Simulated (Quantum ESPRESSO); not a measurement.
The system is TePd.

```xyz
2
Lattice="3.6311 0.0000 0.0000 0.0000 3.6311 0.0000 0.0000 0.0000 3.6311" Properties=species:S:1:pos:R:3 pbc="T T T"
Pd    0.0000    0.0000    0.0000
Te    1.8155    1.8155    1.8155
```

Measurements of this composition are mostly on another form, of space group No. 194.

Base run:

```yaml
Program: Quantum ESPRESSO 7.5
Functional: PBEsol
Potentials_or_basis: unnamed-code NC SR PBE
Cutoff: 1116 eV
Density_cutoff: 4463 eV
k_mesh: 5 × 5 × 5
Occupations: gaussian, width 0.05 eV
Spin: collinear spin, ferromagnetic start
Starting_moments: "[2.0, 0.0] μB"
Hubbard_terms: Pd d U = 4 eV
```

Its results: band gap on the k mesh none (metal or under the smearing width); pressure -14.2 GPa; net moment 0.01 μB per cell.

Q: After a change of settings the same cell gave: band gap on the k mesh none (metal or under the smearing width); pressure -10.0 GPa; net moment 0.00 μB per cell. Which change was it?
A. functional from PBEsol to revPBE
B. functional from PBEsol to PW91
C. functional from PBEsol to LDA
D. functional from PBEsol to RPBE

A: B.

PW91 binds less tightly than PBEsol, so the same cell stands under more pressure.

Caveats: the potentials were made for another functional, which shifts forces and pressure; the U is typed as a test and isn't derived for this compound.

Wall-clock times with 2 atoms in the input: RPBE+U single point, 21 s; revPBE+U single point, 21 s; PBE+U single point, 23 s; LDA+U single point, 26 s; PBEsol+U single point, 30 s; PW91+U single point, 30 s. They ran on 2 MPI ranks of Intel Xeon at 2.7 GHz. This isn't a like-for-like benchmark. The hosts were shared with other jobs.
